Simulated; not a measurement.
**What strain does to AgBr (rocksalt)**

AgBr built on the rocksalt prototype, relaxed with r2SCAN in a PAW code. Space group Fm-3m (No. 225), cubic; a = 5.785 Å in the conventional setting, 24.21 Å³ an atom. Around Ag lie 6 Br at 2.89 Å; around Br lie 6 Ag at 2.89 Å.

The axes x, y and z are those of this cell:
```
CELL_PARAMETERS angstrom
0.00000 2.89273 2.89273
2.89273 0.00000 2.89273
2.89273 2.89273 0.00000
ATOMIC_POSITIONS crystal
Ag 0.00000 0.00000 0.00000
Br 0.50000 0.50000 0.50000
```

Unstrained: The PBE gap is indirect, 0.678 eV (L to Γ), below the direct gap of 2.529 eV at Γ. With r2SCAN the valence top lies at L and the conduction bottom at Γ, 1.293 eV higher; the smallest vertical gap, at Γ, is 3.205 eV. With HSE06 the valence top lies at L and the conduction bottom at Γ, 2.030 eV higher; the smallest vertical gap, at Γ, is 3.774 eV. Meshes: PBE 8×8×8, r2SCAN 8×8×8, HSE06 6×6×6. Strains are changes of length per length. After each strain the atoms were relaxed again with r2SCAN within the symmetry that the strain leaves, so tilts or polar shifts that break it weren't tested; points keep the names that they have in the unstrained zone. (Simulation; spin polarisation is off.)

Changes of the least gap in eV (an overlap counts as a negative gap):

| strain | volume change (%) | space group | PBE | r2SCAN | HSE06 | energy rise, r2SCAN (meV/atom) |
| --- | --- | --- | --- | --- | --- | --- |
| isotropic +5.0 % on every length | +15.8 | Fm-3m | +0.081 | +0.043 | +0.078 | 63.1 |
| epitaxial +3.0 % in the plane normal to [111], free normal strain -4.37 % | +1.5 | R-3m | -0.043 | -0.050 | -0.053 | 4.9 |
| uniaxial +4.0 % along [111] | +4.0 | R-3m | -0.010 | -0.022 | -0.009 | 6.5 |
| epitaxial -1.0 % in the xy plane, free normal strain +1.05 % | -1.0 | I4/mmm | -0.064 | -0.066 | -0.073 | 1.0 |

Isotropic +5.0 % on every length. HSE06: the gap goes from 2.030 to 2.108 eV (+0.078 eV). Stress change with r2SCAN, compression positive: xx -4.52, yy -4.52, zz -4.52 GPa. For HSE06, dE_g/d ln V = 0.5 eV over this step.

Epitaxial +3.0 % in the plane normal to [111], free normal strain -4.37 %. HSE06: the gap goes from 2.030 to 1.977 eV (-0.053 eV); the L points, equivalent before, split by 38 meV, and the valence top lies at those like (0, 0, 1/2). Stress change with r2SCAN, compression positive: xx -0.72, yy -0.72, zz -0.72, xy +0.36, xz +0.36, yz +0.36 GPa.

Uniaxial +4.0 % along [111], other directions held. HSE06: the gap goes from 2.030 to 2.021 eV (-0.009 eV); the L points, equivalent before, split by 19 meV, and the valence top lies at those like (0, 0, 1/2). Stress change with r2SCAN, compression positive: xx -1.63, yy -1.63, zz -1.63, xy -0.22, xz -0.22, yz -0.22 GPa.

Epitaxial -1.0 % in the xy plane, free normal strain +1.05 %. HSE06: the gap goes from 2.030 to 1.957 eV (-0.073 eV). Stress change with r2SCAN, compression positive: xx +0.72, yy +0.72, zz +0.03 GPa.

The runs are scalar-relativistic, without spin-orbit coupling.

The meshes of the hybrids are coarse, so their gaps aren't converged to the digits shown.

Wall times with 2 atoms in the input: PBE single point (5 runs), 0.84 to 1.5 s each; r2SCAN single point (5 runs), 2 to 4 s each; HSE06 single point (5 runs), 42 to 53 s each. They ran on 2 threads of Arm Neoverse V2. Launch command: `dft run input.yaml --threads 2 --pin off --max-ram 2211MiB --backend cpu --events-out ev --progress --plain --runs-dir out`. The times give a sense of scale, and aren't a controlled comparison. The hosts were shared, so the times are rough. The program was a development build.
